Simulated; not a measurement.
Zr started on a Si site and Zr started on a Si site, 5.65 Å apart on the ideal sites in β-Si3N4, 42 atoms, charge 0 (first site at 0.232, 0.406, 0.417 in fractions of the cell)

All numbers come from an electronic-structure code (PAW, plane waves, no spin–orbit coupling) at the single k point (¼, ¼, ¼) without its symmetry partners. The atoms were relaxed with PBEsol in a fixed cell; other functionals are single points on those atoms unless said otherwise. The valence top and gap of the host come from its small cell on a dense mesh, with the band extrema sought between the mesh points, lined up by the mean potential, PBEsol gap 4.19 eV, HSE06 gap 5.76 eV.

Cell: a = 7.625 Å, b = 7.625 Å, c = 8.731 Å, α = 90.00°, β = 90.00°, γ = 120.00°.

Nearest atoms after relaxation, from the placed atom (for vacancies from the middle of the vacant sites): N at 1.97 Å, N at 1.97 Å, N at 2.00 Å, N at 2.02 Å, N at 2.75 Å, Si at 2.98 Å, Si at 2.98 Å, Si at 2.98 Å.

Chemical potentials μ are those of reference phases of the elements at zero temperature by the same functional (the usual solids, diamond for C, grey Sn, and the molecules H2, N2, O2, F2, Cl2, Br2 and S8).

```
functional  E(defect) − E(host) − Σ nμ + q·E_VBM (eV)  monopole (eV)  alignment (eV)  formation energy at E_F = VBM (eV)  moment (μB)            wall time, shared host
    PBEsol                                       2.33           0.00            0.00                                2.33  0 (no spin)  12 s on NVIDIA H100 (relaxation)
```

(1) Estimate the formation energy and moment that HSE06 gives on these atoms.

HSE06 one-electron levels near the gap (the ten most localised at most), from the host's valence top:

```tsv
level (eV)	spin	filling	atoms sharing it	element of the atom with most weight
-0.23	both	2.00	18.1	spread
5.13	both	0.00	9.4	Zr
5.36	both	0.00	8.1	Zr
5.48	both	0.00	8.7	Zr
5.65	both	0.00	10.7	Zr
5.94	both	0.00	15.9	spread
```

All elements are taken at their own reference at once; growth conditions shift these energies, within the limits that competing phases set.

The runs had no spin; a d shell or close levels can favour a state with a moment.

One k point and a cell of this size can leave errors of several tenths of an eV in such numbers.

## Answers

(1) 1.94 eV at E_F = VBM, moment 0 (no spin).
